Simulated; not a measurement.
A relaxed cell of BeH₂ is given with its symmetry left out. The cell was found from a structure generator's guess, not taken from experiment.

Computed with DFT PBE, scalar-relativistic, plane waves, PAW. Cutoff 420 eV, Γ-centred mesh, Gaussian smearing, no spin polarisation.

```
Be H
1.0
     6.56250    0.00000    0.00000
     0.00000    4.03258    0.00000
    -3.20333    0.00000    5.90063
Be H
6 12
Direct
  0.49936 0.67014 0.88559
  0.89274 0.95568 0.50453
  0.10839 0.37800 0.11499
  0.89161 0.87800 0.88501
  0.50064 0.17014 0.11441
  0.10726 0.45568 0.49547
  0.65978 0.76746 0.80933
  0.61125 0.44323 0.06959
  0.38875 0.94323 0.93041
  0.32774 0.50705 0.68868
  0.87861 0.06747 0.69885
  0.67226 0.00705 0.31132
  0.91484 0.60194 0.50603
  0.08516 0.10194 0.49397
  0.94970 0.10883 0.06556
  0.05030 0.60883 0.93444
  0.34022 0.26746 0.19067
  0.12139 0.56747 0.30115
```

Formation energies are uncorrected and refer to the elements' standard structures at the same level (H₂ as a molecule).

(1) What space group does it have?

(2) What is its formation energy per atom?

(3) Is it a metal?

## Answers

(1) P2_1 (No. 4). Conventional cell: a = 6.563 Å, b = 4.033 Å, c = 6.714 Å, β = 118.5°. Around Be on its first site lie 4 H at 1.42–1.43 Å; Be on its second site has 4 H at 1.42–1.43 Å; Be on its third site has 4 H at 1.43 Å; around H on its first site lie 2 Be at 1.43 Å; 5 more sites not described.

(2) −0.033 eV/atom. It lies below the elements, which doesn't yet make it stable against other compounds or structures.

(3) No, the gap on the 4×6×4 mesh is 5.78 eV.

The last run used a 4×6×4 mesh (in the run's order of axes) for its 18-atom cell and Gaussian smearing of 0.02 eV. Kohn–Sham gaps at this level usually fall short of measured ones. With hydrogen, zero-point motion can shift formation energies by some tens of meV/atom. This cell was reached by moving the atoms of another relaxed cell at random and relaxing again, last within the group found; it had no such test of its own.

Wall-clock times with 18 atoms in the input, where recorded: PBE single point, 9.3 s; PBE cell relaxation, 64 s. They ran on one thread of Arm Neoverse V1. Launch command: `dft run input.yaml --threads 1 --pin off --max-ram 2560MiB --backend cpu --events-out ev --progress --plain --runs-dir out`. Each time covers all that its run computed. The hosts were shared, and the program was a development build.
